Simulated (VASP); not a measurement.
Crystal: GdS.

```
Gd S
1.0
     0.00000    2.80646    2.80646
     2.80646    0.00000    2.80646
     2.80646    2.80646    0.00000
Gd S
1 1
Direct
  0.50000 0.50000 0.50000
  0.00000 0.00000 0.00000
```

The cell comes from a database or a generator and needn't be the stable form of this composition.

Base run:

* Program: VASP 6.6.1
* Functional: PBE
* Potentials or basis: VASP PAW PBE potentials, release 64 (Gd, S)
* Cutoff: 520 eV
* k mesh: 6 × 6 × 6
* Occupations: gaussian, width 0.05 eV
* Spin: collinear spin, ferromagnetic start
* Starting moments: [7.0, 0.0] μB
* Fixed moment: 4 μB
* Hubbard terms: Gd f U = 4 eV

Its results: pressure 5.7 GPa; net moment 4.00 μB per cell; site moments Gd +5.97; S -0.55 μB.

Problem. The run is repeated on the same cell with these changes: fixed moment from 4 μB to none; further incar settings from ALGO = Normal; EDIFF = 1e-06 to ALGO = Normal; EDIFF = 1e-06; NBANDS = 23. What comes out?

Solution. Pressure -0.6 GPa; net moment 7.08 μB per cell; site moments Gd +6.86; S -0.04 μB.

Caveats: a cell with one magnetic atom can't hold antiferromagnetic order, which such compounds often take; the moment is held away from its start (some runs); the total moment is fixed, so each spin has its own Fermi level (some runs).

Cost: two timed runs behind this (PBE+U single point; inputs of 2 atoms) took 39 s of wall time each, on one MPI rank of Intel Xeon Platinum 8559C (Emerald Rapids). Launch command: `mpirun -np 1 vasp_std > vasp.out`. The hosts were shared, so the times are rough.
